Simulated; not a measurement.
## Two states of TiTeAs

```
Ti As Te
1.0
     3.65272    0.00000    0.00000
     1.55958    6.99264    0.00000
     0.00000    0.00000   20.79567
Ti As Te
2 2 2
Direct
  0.62481 0.80645 0.40874
  0.35264 0.48090 0.59126
  0.95809 0.07278 0.44840
  0.00392 0.20489 0.55835
  0.27372 0.50585 0.45042
  0.65542 0.78795 0.55636
```

Single point with PBE, dipole correction along c. Cutoff 420 eV, PAW datasets, 5×3×1 (shifted by 0.5, 0.5, 0 steps) k mesh, fermi-dirac filling (width 0.0412 eV).

State A: no moments (no spin polarisation). State B: Ti1 down, Ti2 down (collinear spin).

Question: Compare the two self-consistent states.

Answer: State B is lower by 13.1 meV an atom at zero smearing; in free energy at this smearing B lies -11.3 meV an atom from A.

| state | free energy (meV/atom) | largest moment in a small sphere (μB) | net moment (μB/cell) | gap on mesh (eV) | pressure (GPa) | largest force (eV/Å) |
| --- | --- | --- | --- | --- | --- | --- |
| A | 11.3 | 0.00 | 0.00 | metal | -2.1 | 2.74 |
| B | 0.0 | 0.60 | 1.48 | metal | -2.0 | 2.58 |

Origin: a slab in vacuum, so it need not be a known compound. Caveats: the exchange-correlation potential is rough where the density is thin; the k mesh is coarse if the cell is a metal; atoms or cell far from equilibrium; stress is the mean over slab and vacuum.

Timing: of two timed runs behind this (inputs of 6 atoms), the shorter needed 30 s of wall time and the longer 72 s, on one thread (processor not recorded). The program was a development build.
